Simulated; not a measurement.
Input

```yaml
crystal:
  lattice:
    - [0.0, 3.0040317744, 3.0040317744]
    - [3.0040317744, 0.0, 3.0040317744]
    - [3.0040317744, 3.0040317744, 0.0]
  atoms:
    - { symbol: Ag, position: [0.125, 0.125, 0.125] }
    - { symbol: Ag, position: [0.875, 0.875, 0.875] }
hamiltonian:
  xc: lda
  pseudopotentials:
    kind: paw
    paw:
      Ag: "pseudopotentials/Ag.paw"
basis:
  ecutwfc: 420
  fft_grid_basis: typed
kpoints:
  mp_grid: { grid: [10, 10, 10], shift: [0, 0, 0] }
magnetization:
  spin_polarized: false
scf:
  occupations: { method: fermi_dirac, width: 0.1 }
  lower_state_search: "off"
output:
  stress: true
  write_density: true
  write_potential: true
  elf: true
  volumetric_format: npy
```

and its output:

```
Warning: the record states the generating functional pbe (its physics header spells it `PBE`), which answers neither for hamiltonian.xc's functional nor for the lda family's — results may be inconsistent (PPs are generated against a specific XC)
Engine: dft, aarch64-unknown-linux-gnu
Pseudopotentials: kind: paw
Pseudopotential: Ag, paw, valence charge 19, recommended cutoff 420 eV (normal) 
Functional definition: SPW92
  exchange = slater_x
  correlation = pw_c
Crystal: 2 atoms, lattice volume = 54.218 Å³
Basis set: ecut = 420 eV, 1067 PW (Γ)
Bands: 23, of which v1, the nominal top of the filled ones, is band 19 counted from 1 (18 counted from 0)
Symmetry: 48 space group operations
Space group: Fd-3m (ITA 227), of the structure as read, at distance tolerance 3.8e-5 Å
k-points: 47 of 1000
Non-local potential: Ag, projectors of the file, l = 0: 3, l = 1: 2, l = 2: 2, l = 3: 1
PAW form: soft (Blöchl's): semilocal exchange-correlation on the pseudo side does not see the compensation charge
PAW frozen core: Ag, regenerated for the run's functional, and the local potential with it (the file was generated under x = pbe(κ = 0.804, μ = 0.2195149727645171), c = pbe(β = 0.06672455060314922))
PAW one-centre angular grid: Ag, 590 points (default); XC on 64 Gauss nodes
Initial density: superposition of atomic densities (neutral atoms: chi_scale 0, normalization atom), corrected by the library's trained network
Initial wavefunctions: pseudopotential atomic-orbital guess
Functional: x = slater, c = lda
SCF iter   1: F=—  HF=-14914.195955 eV  |F-HF|=—  |Δ(HF+E_count)|=         —  Δρ=9.89e-3  dr2=4.87e-2  ethr=1.77e-3  ⟨swp⟩=5.5  Hψ=4091  notcnv=0
SCF iter   2: F=—  HF=-14914.183920 eV  |F-HF|=—  |Δ(HF+E_count)|=   1.20e-2  Δρ=2.96e-3  dr2=2.84e-3  ethr=1.28e-4  ⟨swp⟩=2.5  Hψ=2077  notcnv=0
SCF iter   3: F=—  HF=-14914.182949 eV  |F-HF|=—  |Δ(HF+E_count)|=   9.71e-4  Δρ=1.09e-3  dr2=1.57e-4  ethr=7.47e-6  ⟨swp⟩=2.1  Hψ=1566  notcnv=0
SCF iter   4: F=—  HF=-14914.182913 eV  |F-HF|=—  |Δ(HF+E_count)|=   3.66e-5  Δρ=1.55e-4  dr2=3.39e-6  ethr=4.14e-7  ⟨swp⟩=2.7  Hψ=1970  notcnv=0
SCF iter   5: F=—  HF=-14914.182911 eV  |F-HF|=—  |Δ(HF+E_count)|=   1.26e-6  Δρ=8.35e-6  dr2=1.69e-8  ethr=8.91e-9  ⟨swp⟩=2.9  Hψ=1979  notcnv=0
SCF iter   6: F=-14914.182911 eV  HF=-14914.182911 eV  |F-HF|=6.97e-10  |Δ(HF+E_count)|=   3.31e-9  Δρ=1.99e-6  dr2=1.36e-9  ethr=4.46e-11  ⟨swp⟩=4.8  Hψ=5722  notcnv=0
SCF 1 converged in 6 iterations: F = -14914.182911 eV  dr2 = 1.36e-9
SCF converged after 6 iterations
Free energy (F): -14914.182911 eV
Harris-Foulkes:  -14914.182911 eV  (|F-HF|=6.97e-10)
Internal energy: -14914.165814 eV  (E = F + TS)
E sigma→0 (E₀):  -14914.174363 eV
Entropy (-TS):   -0.017097 eV (-8.549 meV/atom)
Fermi energy:    8.574011 eV
--- Per-component energies (eV) ---
  E_band       = -776.040084
  E_kinetic    = 1055.976709
  E_local      = -6445.359575  (includes V_loc(G=0)·N_el)
  E_nonlocal   = 174.653638
  E_hartree    = 2867.629911
  E_xc         = -364.827015
  E_vxc        = -465.892009  (∫ρ·V_xc dr)
  E_paw        = -7542.946391  (= ΣΔE_a)
  E_vpaw       = -830.677397  (= ΣTr[D̂ρ^β])
  E_aug_tail   = 0.000528  (compensation charges beyond the density's cutoff)
  E_ewald      = -4660.743235
  E_core_change = 1.449615  (= ΣΔE_core)
  E_smearing   = -0.017097  (= −TS)
  E_closure    = 0.000000  (closes the sum)
  Σ components = -14914.182911   (vs F -14914.182911, Δ=0.00e0)
--- Stress (GPa, compression-positive) ---
       -1.829031       0.000000       0.000000
       -0.000000      -1.829031      -0.000000
        0.000000      -0.000000      -1.829031
  P = ⅓ Tr σ = -1.8290 GPa (-18.290 kbar)
--- Band table (eV; the first three rows and the last of 47) ---
  k-point 0: bands = ["-82.6271", "-82.5767", "-46.2363", "-46.2363", "-46.2363", "-46.0850", "-46.0850", "-46.0850", "3.4518", "3.8972", "3.8972", "3.9027", "3.9027", "3.9027", "5.3716", "5.3716", "5.3716", "6.0783", "6.0783", "17.7280", "17.7280", "17.7280", "18.3824"]
  k-point 1: bands = ["-82.6262", "-82.5776", "-46.2377", "-46.2377", "-46.2353", "-46.0861", "-46.0837", "-46.0837", "3.5697", "3.7928", "3.7928", "3.9072", "4.0335", "4.0335", "5.3591", "5.3597", "5.3597", "6.0824", "6.0824", "15.6924", "17.0552", "17.0552", "18.3331"]
  k-point 2: bands = ["-82.6236", "-82.5802", "-46.2410", "-46.2410", "-46.2326", "-46.0891", "-46.0803", "-46.0803", "3.7373", "3.7373", "3.8136", "3.9874", "4.1459", "4.1459", "5.3507", "5.3507", "5.3822", "6.0849", "6.0849", "13.3895", "16.2635", "16.2635", "18.0829"]
  k-point 46: bands = ["-82.6019", "-82.6019", "-46.2624", "-46.2624", "-46.1611", "-46.1611", "-46.0592", "-46.0592", "3.5544", "3.5544", "4.1820", "4.1820", "4.7505", "4.7505", "5.0003", "5.0003", "6.2739", "6.2739", "9.0621", "9.0621", "11.0422", "11.0422", "18.6525"]
```

Run time: the run behind this (2 atoms in its input) needed 1.6 s (wall time) on 2 threads (processor not recorded). The program was a development build.
